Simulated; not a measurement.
**TlV$_{2}$Sb$_{3}$ in the program, relaxation**

Launch command:

```bash
dft run input.yaml --threads 2 --pin off --max-ram 4096MiB --backend cpu --events-out ev --progress --plain --runs-dir out
```

Input:

```yaml
crystal:
  lattice:
    - [-3.595465, 3.424864, 2.815363]
    - [3.353843, -3.508378, 2.631526]
    - [3.441987, 3.3549, -2.912466]
  atoms:
    - { symbol: Sb, position: [0.708261, 0.245137, 0.824435] }
    - { symbol: Sb, position: [0.234333, 0.403193, 0.581172] }
    - { symbol: Tl, position: [0.299272, 0.768148, 0.113369] }
    - { symbol: Sb, position: [0.830946, 0.638472, 0.515247] }
    - { symbol: V, position: [0.256215, 0.300838, 0.951416], spin: 2.0 }
    - { symbol: V, position: [0.735153, 0.718476, 0.971129], spin: 2.0 }
kpoints:
  mp_grid: { grid: [4, 5, 4], shift: [0.5, 0.0, 0.0] }
magnetization:
  spin_polarized: true
scf:
  occupations: { method: fermi_dirac }
  lower_state_search: "off"
hamiltonian:
  pseudopotentials: { kind: paw }
  xc: lda
basis:
  ecutwfc: 420
  fft_grid_basis: typed
relax:
  max_steps: 60
output:
  forces: true
  stress: true
  eigenvalues: true
  bader: false
  populations: true
  elf: true
  write_potential: true
  volumetric_format: npy
  dos:
    e_range: [-12, 8]
    de: 0.05
    projected: { site_lists: { Sb: [Sb], Tl: [Tl], V: [V] } }
  write_density: true
checkpoint:
  read: saved_state
```

Origin of the cell: a cell with a point defect, so it need not be a known compound.

The smearing width isn't typed, so it takes its default of 0.1 eV.

The saved state is a converged single point of the same cell.

Output (shortened):

```
SCF iter   1: F=—  HF=-35870.741770 eV  Δρ=1.56e-3  dr2=2.75e-3  dr2_m=6.72e-5  M=0.000 μB ∫|m|=0.000 μB
SCF iter   2: F=—  HF=-35870.743700 eV  Δρ=1.22e-3  dr2=3.30e-3  dr2_m=3.30e-5  M=0.000 μB ∫|m|=0.000 μB
SCF iter   3: F=—  HF=-35870.744330 eV  Δρ=9.36e-4  dr2=1.61e-3  dr2_m=1.62e-5  M=0.000 μB ∫|m|=0.000 μB
SCF iter   4: F=—  HF=-35870.745518 eV  Δρ=1.49e-4  dr2=5.11e-5  dr2_m=7.95e-6  M=0.000 μB ∫|m|=0.000 μB
SCF iter   5: F=—  HF=-35870.745532 eV  Δρ=7.85e-5  dr2=8.75e-6  dr2_m=3.90e-6  M=0.000 μB ∫|m|=0.000 μB
SCF iter   6: F=—  HF=-35870.745534 eV  Δρ=4.92e-5  dr2=1.95e-6  dr2_m=1.92e-6  M=0.000 μB ∫|m|=0.000 μB
SCF iter   7: F=—  HF=-35870.745536 eV  Δρ=3.02e-5  dr2=4.25e-7  dr2_m=9.42e-7  M=0.000 μB ∫|m|=0.000 μB
SCF iter   8: F=—  HF=-35870.745537 eV  Δρ=2.15e-5  dr2=3.29e-7  dr2_m=4.63e-7  M=0.000 μB ∫|m|=0.000 μB
SCF iter   9: F=—  HF=-35870.745537 eV  Δρ=1.94e-5  dr2=2.18e-6  dr2_m=1.27e-7  M=0.000 μB ∫|m|=0.000 μB  recentre
SCF iter  10: F=-35870.745537 eV  HF=-35870.745537 eV  Δρ=1.85e-6  dr2=3.11e-8  dr2_m=6.91e-11  M=0.000 μB ∫|m|=0.000 μB
relax step   1: F+E_penalty+E_count = -35870.745537 eV  Δ(F+E_penalty+E_count) = +0.000e0 eV  max|allowed force component| = 7.622e0 eV/Å  Δτ_max = 0.0000 Å  (10 SCF iters, accepted)
relax step   2: F+E_penalty+E_count = -35873.829162 eV  Δ(F+E_penalty+E_count) = -3.084e0 eV  max|allowed force component| = 2.684e0 eV/Å  Δτ_max = 0.1948 Å  (12 SCF iters, dr2 threshold 1.00e-4 eV, accepted)
relax step   3: F+E_penalty+E_count = -35874.739738 eV  Δ(F+E_penalty+E_count) = -9.106e-1 eV  max|allowed force component| = 6.394e-1 eV/Å  Δτ_max = 0.1946 Å  (12 SCF iters, dr2 threshold 1.00e-4 eV, accepted)
relax step   4: F+E_penalty+E_count = -35874.854698 eV  Δ(F+E_penalty+E_count) = -1.150e-1 eV  max|allowed force component| = 1.424e-1 eV/Å  Δτ_max = 0.1386 Å  (12 SCF iters, dr2 threshold 2.56e-5 eV, accepted)
relax step   5: F+E_penalty+E_count = -35874.861895 eV  Δ(F+E_penalty+E_count) = -7.197e-3 eV  max|allowed force component| = 4.149e-2 eV/Å  Δτ_max = 0.0368 Å  (11 SCF iters, dr2 threshold 1.27e-6 eV, accepted)
relax step   6: F+E_penalty+E_count = -35874.862413 eV  Δ(F+E_penalty+E_count) = -5.182e-4 eV  max|allowed force component| = 1.029e-2 eV/Å  Δτ_max = 0.0100 Å  (9 SCF iters, dr2 threshold 1.08e-7 eV, accepted)
relax step   7: F+E_penalty+E_count = -35874.862448 eV  Δ(F+E_penalty+E_count) = -3.466e-5 eV  max|allowed force component| = 6.489e-4 eV/Å  Δτ_max = 0.0033 Å  (8 SCF iters, accepted)
the starting moments were not kept: the SCF closed with an absolute magnetisation of 2.1e-5 μB, where they sum to 4 μB in size (2 sites). That is at most 0.1 of that sum. Measured as dr2_m me […]
SCF 7 converged in 8 iterations: F = -35874.862448 eV  dr2 = 1.33e-9
SCF converged after 8 iterations
Magnetization: -0.0000 μB (42.0000 up, 42.0000 down)
Absolute magnetization: 0.0000 μB (∫|ρ↑−ρ↓|, with the PAW one-centre terms)
Spin contamination: 0.0000 ħ² per cell (⟨S²⟩ above its minimum at these occupations)
Per-site moments (μB) at R_I (Å): [(3.559e-7, 1.184562), (4.233e-7, 1.134913), (1.942e-7, 1.181479), (4.229e-7, 1.137644), (-5.935e-6, 1.119152), (-1.060e-5, 1.119152)]
Free energy (F): -35874.862448 eV
Harris-Foulkes:  -35874.862448 eV  (|F-HF|=6.33e-10)
Internal energy: -35874.708753 eV  (E = F + TS)
E sigma→0 (E₀):  -35874.785600 eV
Entropy (-TS):   -0.153694 eV (-25.616 meV/atom)
Fermi energy:    13.490991 eV
--- Per-component energies (eV) ---
  E_band       = -672.651541
  E_kinetic    = 1634.949479
  E_local      = -7036.721585  (includes V_loc(G=0)·N_el)
  E_nonlocal   = 1344.179384
  E_hartree    = 3160.096323
  E_xc         = -901.863139
  E_vxc        = -766.030091  (∫ρ·V_xc dr)
  E_paw        = -25277.916376  (= ΣΔE_a)
  E_vpaw       = -2169.221762  (= ΣTr[D̂ρ^β])
  E_aug_tail   = 0.000521  (compensation charges beyond the density's cutoff)
  E_ewald      = -8799.660570
  E_core_change = 2.227209  (= ΣΔE_core)
  E_smearing   = -0.153694  (= −TS)
  Σ components = -35874.862448   (vs F -35874.862448, Δ=0.00e0)
--- Forces (eV/Å), atoms counted from 1 ---
  atom   1  Sb     0.000585     0.000015    -0.000276
  atom   2  Sb     0.000177    -0.000053     0.000394
  atom   3  Tl    -0.000246    -0.000453     0.000649
  atom   4  Sb    -0.000564    -0.000567    -0.000046
  atom   5  V     -0.000033     0.000615    -0.000288
  atom   6  V      0.000097     0.000438    -0.000433
  max |Σ_I F_I| component: 1.57e-5 eV/Å
--- Stress (GPa, compression-positive) ---
       -7.250876       1.266761       3.981791
        1.266761      -7.294147       1.538174
        3.981791       1.538174      -5.356927
  P = ⅓ Tr σ = -6.6340 GPa (-66.340 kbar)
--- Relaxed structure (7 steps of the walk, 7 accepted, 0 SCFs on fresh bases) ---
  F+E_penalty+E_count = -35874.862448 eV   max|allowed force component| = 6.489e-4 eV/Å
  atoms:
    - { symbol: Sb, position: [0.669470, 0.170079, 0.814140] }
    - { symbol: Sb, position: [0.169961, 0.353602, 0.495108] }
    - { symbol: Tl, position: [0.351993, 0.853592, 0.166192] }
    - { symbol: Sb, position: [0.851903, 0.672254, 0.491437] }
    - { symbol: V, position: [0.260687, 0.261323, 0.996494] }
    - { symbol: V, position: [0.760166, 0.763414, 0.993397] }
--- Löwdin populations: 6 sites ---
  site symbol       q [e]    m [muB]
     0     Sb     14.9622     0.0000
     1     Sb     14.9528     0.0000
     2     Tl     13.5945     0.0000
     3     Sb     14.9525     0.0000
     4      V     12.5928    -0.0000
     5      V     12.5981    -0.0000
  spilling = 0.004132 (of n_electrons = 84.000000)
```

Before:

Space group P1 (No. 1); the run's cell has a = 5.708 Å, b = 5.521 Å, c = 5.620 Å, α = 104.73°, β = 106.45°, γ = 121.93°. Shortest distances: Sb–V 2.28 Å, Tl–V 2.36 Å, V–V 2.42 Å, Sb–Tl 2.56 Å, Sb–Sb 3.04 Å.

The relaxed structure.

Space group P1 (No. 1); the run's cell has a = 5.708 Å, b = 5.521 Å, c = 5.620 Å, α = 104.73°, β = 106.45°, γ = 121.93°. Shortest distances: V–V 2.71 Å, Sb–V 2.75 Å, Tl–V 2.86 Å, Sb–Tl 3.05 Å, Sb–Sb 3.13 Å.

```
Free energy lowered by  : 686.2 meV/atom
Final pressure          : -6.63 GPa
Relaxation steps listed : 7
```

Caveats: a starting moment was lost; no moments, though an odd count or open d shells may carry them; no spin-orbit coupling, though heavy elements are present; the SCF threshold is looser than advised for a stress; the given cell is far from equilibrium, with atoms too close or a volume far off; the k mesh is coarse if the cell is a metal.

It ran for 3.7 min on 2 threads of Intel(R) Xeon(R) 6975P-C (Granite Rapids), with other jobs on the host, peak memory 0.77 GiB, from a saved density.
